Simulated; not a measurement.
Method: DFT PBE, scalar-relativistic, plane waves, PAW. Settings: cutoff 420 eV, Γ-centred meshes spaced at most about 0.3 Å⁻¹, and about 0.25 Å⁻¹ or finer for metals (2π included), Gaussian smearing. No spin polarisation.

Each guess is relaxed in cell and atoms at zero pressure, on a coarse mesh first where it starts far from rest and then on a converged one. The steps can't lower the symmetry of the start, but it can rise. Energies are static (0 K, no zero-point motion).

Two unrelaxed guesses for In4TeS:

A.

```yaml
crystal:
  lattice:
    - [4.67688, -4.71730, 0.00000]
    - [4.67688, 4.71730, 0.00000]
    - [0.00000, 0.00000, 4.18562]
  atoms:
    - { symbol: In, position: [0.79590, 0.20410, 0.50000] }
    - { symbol: In, position: [0.30724, 0.30724, 0.00000] }
    - { symbol: In, position: [0.69276, 0.69276, 0.00000] }
    - { symbol: In, position: [0.20410, 0.79590, 0.50000] }
    - { symbol: Te, position: [0.50000, 0.50000, 0.50000] }
    - { symbol: S, position: [0.00000, 0.00000, 0.00000] }
```

B.

```yaml
crystal:
  lattice:
    - [4.86166, 0.00000, 0.00000]
    - [0.00000, 4.86166, 0.00000]
    - [0.00000, 0.00000, 6.77377]
  atoms:
    - { symbol: In, position: [0.00000, 0.50000, 0.18284] }
    - { symbol: In, position: [0.50000, 0.00000, 0.81716] }
    - { symbol: In, position: [0.00000, 0.50000, 0.81716] }
    - { symbol: In, position: [0.50000, 0.00000, 0.18284] }
    - { symbol: Te, position: [0.00000, 0.00000, 0.00000] }
    - { symbol: S, position: [0.00000, 0.00000, 0.50000] }
```

Problem. Where do they end, and which end is lower?

Solution. B ends lower, by 163 meV/atom. A: Cmmm at 30.8 Å³/atom → Cmmm at 41.0 Å³/atom; B: P4/mmm at 26.7 Å³/atom → P4/mmm at 30.9 Å³/atom. Counting S or Te atoms around In (for each partner element, those within 1.25 times its shortest distance or 1.15 times the sum of covalent radii, where it is the nearest in units of that sum or under 1.3; the shortest distance is added where it exceeds 1.18 times the sum of covalent radii; a slash parts the counts of unlike sites), the end of A has In 2 from 2.9 Å/3 and the end of B has In 4 from 3.1 Å. End of A. Conventional cell: a = 10.007 Å, b = 11.793 Å, c = 4.167 Å. Around In on a site of symmetry m2m lie 2 S at 2.93 Å, 1 Te at 3.83 Å and 7 In at 4.05–4.17 Å; around Te lie 4 In at 3.04 Å; around S lie 6 In at 2.79–2.93 Å; 1 more site not described. End of B. Conventional cell: a = 4.601 Å, c = 8.770 Å. Around In lie 2 S at 3.06 Å, 4 In at 3.25 Å and 2 Te at 3.31 Å; Te has 8 In at 3.31 Å; S has 8 In at 3.06 Å.

Ends held by symmetry can be saddle points. Neither end is the lowest form computed: that has space group P4/mmm (No. 123) and lies 40 meV/atom below the better end. Weakly bound directions are ill-defined at this level, which has no dispersion term (Cmmm), and this can change margins and order among such cells. These runs have no spin–orbit coupling, which can matter for Te. Some structure types and database cells were kept out of the candidates from the start, so a known form may be missing.
